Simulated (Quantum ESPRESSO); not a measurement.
A calculation with Quantum ESPRESSO 7.5 of TePt (ASE script, structure from a POSCAR):

run.py

```python
import numpy as np
from ase.calculators.espresso import Espresso, EspressoProfile
from ase.io import read

atoms = read('POSCAR')

input_data = {
    'control': {'calculation': 'scf', 'prefix': 'pwscf', 'outdir': './tmp', 'tprnfor': True, 'tstress': True, 'disk_io': 'nowf'},
    'system': {'ecutwfc': 55.0, 'ecutrho': 440.0, 'nbnd': 18, 'occupations': 'smearing', 'smearing': 'fd', 'degauss': 0.00367493},
    'electrons': {'conv_thr': 4e-10, 'electron_maxstep': 120, 'mixing_beta': 0.5},
}
pseudopotentials = {'Pt': 'pt_pbe_v1.4.uspp.F.UPF', 'Te': 'Te_pbe_v1.uspp.F.UPF'}
profile = EspressoProfile(command='pw.x', pseudo_dir='pseudo')
dft = Espresso(profile=profile, input_data=input_data, pseudopotentials=pseudopotentials, kpts=(8, 8, 7), koffset=(0, 0, 0))
atoms.calc = dft

print(f'energy {atoms.get_potential_energy():.8f} eV')
print('forces (eV/A)')
print(np.round(atoms.get_forces(), 6))
print('stress (eV/A^3, Voigt)')
print(np.round(atoms.get_stress(), 8))
print(f'Fermi level {dft.get_fermi_level():.4f} eV')
```

Contents of POSCAR:

```
TePt
1.0
    3.9548758500      0.0000000000      0.0000000000
   -1.9774379300      3.4250229600      0.0000000000
    0.0000000000      0.0000000000      3.8597628900
Pt Te
1 1
Direct
    0.0000000000      0.0000000000      0.0000000000
    0.6666666667      0.3333333333      0.5000000000
```

Potentials or basis: SSSP 1.3 efficiency PBE.

Command:

```sh
$ OMP_NUM_THREADS=1 python run.py
```

Measurements of this composition are mostly on another form, of space group No. 166.

Q: Write the same calculation in another form: native input, structure typed inline.

A: As run:

Contents of pw.in:

```
&CONTROL
  calculation = 'scf'
  prefix = 'pwscf'
  outdir = './tmp'
  pseudo_dir = './pseudo'
  tprnfor = .true.
  tstress = .true.
  disk_io = 'nowf'
/
&SYSTEM
  ibrav = 0
  nat = 2
  ntyp = 2
  ecutwfc = 55
  ecutrho = 440
  nbnd = 18
  occupations = 'smearing'
  smearing = 'fd'
  degauss = 0.00367493
/
&ELECTRONS
  conv_thr = 4d-10
  electron_maxstep = 120
  mixing_beta = 0.5
/
ATOMIC_SPECIES
Pt   195.0840 pt_pbe_v1.4.uspp.F.UPF
Te   127.6000 Te_pbe_v1.uspp.F.UPF
CELL_PARAMETERS angstrom
   3.9548758500    0.0000000000    0.0000000000
  -1.9774379300    3.4250229600    0.0000000000
   0.0000000000    0.0000000000    3.8597628900
ATOMIC_POSITIONS crystal
Pt     0.0000000000    0.0000000000    0.0000000000
Te     0.6666666667    0.3333333333    0.5000000000
K_POINTS automatic
8 8 7 0 0 0
```

Potentials or basis: SSSP 1.3 efficiency PBE.

Run with:

```sh
$ OMP_NUM_THREADS=1 pw.x -in pw.in > pw.out
```

Both were run:

|  | ASE script, structure from a POSCAR | native input, structure typed inline |
| --- | --- | --- |
| Pressure | -11.3 GPa | -11.3 GPa |
| Band gap on the k mesh | none (metal or under the smearing width) | none (metal or under the smearing width) |

Keys that steer only the numerical path or the files written may differ.

Timing: two timed runs behind this (PBE single point; inputs of 2 atoms) took 29 s of wall time each, on one thread of Arm Neoverse V2. The hosts were shared, so the times are rough.
